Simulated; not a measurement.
# CsH (P6_3mc) at 2 levels of theory

One geometry, relaxed with PBE; plane waves with PAW potentials, scalar-relativistic. No spin polarisation. Gaps are the least over mesh and band path; pressure is positive in compression.

```cif
data_structure
_symmetry_space_group_name_H-M 'P6_3mc'
_symmetry_Int_Tables_number 186
_cell_length_a 4.9949
_cell_length_b 4.9949
_cell_length_c 15.8347
_cell_angle_alpha 90.000
_cell_angle_beta 90.000
_cell_angle_gamma 120.000
_cell_volume 342.14
loop_
_atom_site_label
_atom_site_type_symbol
_atom_site_symmetry_multiplicity
_atom_site_Wyckoff_symbol
_atom_site_fract_x
_atom_site_fract_y
_atom_site_fract_z
_atom_site_occupancy
Cs1 Cs 2 a 0.00000 0.00000 0.99703 1
Cs2 Cs 2 b 0.33333 0.66667 0.24809 1
H1 H 2 a 0.00000 0.00000 0.18963 1
H2 H 2 b 0.33333 0.66667 0.43839 1
```

```json
{"level": "PBE", "cutoff (eV)": "420", "k mesh": "6×6×2", "gap (eV)": "3.06", "pressure (GPa)": "0.0"}
```

What comes out on the same cell with LDA?

| level | cutoff (eV) | k mesh | gap (eV) | pressure (GPa) |
| --- | --- | --- | --- | --- |
| LDA | 420 | 6×6×2 | 2.75 | -0.9 |

Spin-orbit coupling matters for the bands of heavy elements and is left out.

It was reached by relaxing an invented guess, and it needn't be the stable form of this composition.

Wall times with 8 atoms in the input, where recorded: PBE cell relaxation, 2.5 min; PBE single point, 4.8 min; LDA single point, 4.8 min. They ran on one thread of Arm Neoverse N1. The times give a sense of scale, and aren't a controlled comparison. The hosts were shared, and the program was a development build.
